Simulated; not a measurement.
A crystal relaxed with r2SCAN in a PAW code has space group R3m:H (No. 160) and a = 4.013 Å, c = 39.272 Å.

| atom | site | x | y | z |
| --- | --- | --- | --- | --- |
| Al | 3a | 0.0000 | 0.0000 | 0.0000 |
| Al | 3a | 0.6667 | 0.3333 | 0.0835 |
| Ga | 3a | 0.3333 | 0.6667 | 0.1667 |
| Ga | 3a | 0.0000 | 0.0000 | 0.2499 |
| Xx | 3a | 0.6667 | 0.3333 | 0.0208 |
| Xx | 3a | 0.3333 | 0.6667 | 0.1041 |
| Xx | 3a | 0.0000 | 0.0000 | 0.1875 |
| Xx | 3a | 0.6667 | 0.3333 | 0.2708 |

The r2SCAN gap is direct at Γ: 1.48 eV. HSE06 gives a direct gap of 1.89 eV at Γ. The PBE gap is direct at Γ: 0.99 eV. Meshes: r2SCAN 8×8×8, HSE06 4×4×4, PBE 8×8×8.

Question: Which element is Xx?
A. Sb
B. N
C. As
D. Bi

Answer: C. Xx is As: AlGaAs2, ordered on the zincblende lattice (R3m) with 8 atoms a cell. Al is surrounded by 4 As at 2.46 Å; Al is surrounded by 4 As at 2.45–2.46 Å; Ga is surrounded by 4 As at 2.46 Å; Ga is surrounded by 4 As at 2.45–2.46 Å; As is surrounded by 4 Al at 2.46 Å; As is surrounded by 3 Al at 2.45 Å and 1 Ga at 2.46 Å; As is surrounded by 4 Ga at 2.45–2.46 Å; As is surrounded by 1 Al at 2.46 Å and 3 Ga at 2.46 Å.

These are computed values for a spin-unpolarised cell that may be hypothetical; none is a measurement.

The runs are scalar-relativistic, without spin-orbit coupling.

Timing: 6 timed runs behind this (inputs of 8 atoms) took 21 s to 3.8 min of wall time each (median 71 s), on 4 threads of Arm Neoverse V2. Among them: PBE band structure, 21 s; r2SCAN single point, 33 s; r2SCAN relaxation, 62 s; PBE relaxation, 81 s; HSE06 single point, 3.8 min. The times give a sense of scale, and aren't a controlled comparison. The hosts were shared, so the times are rough. The program was a development build.
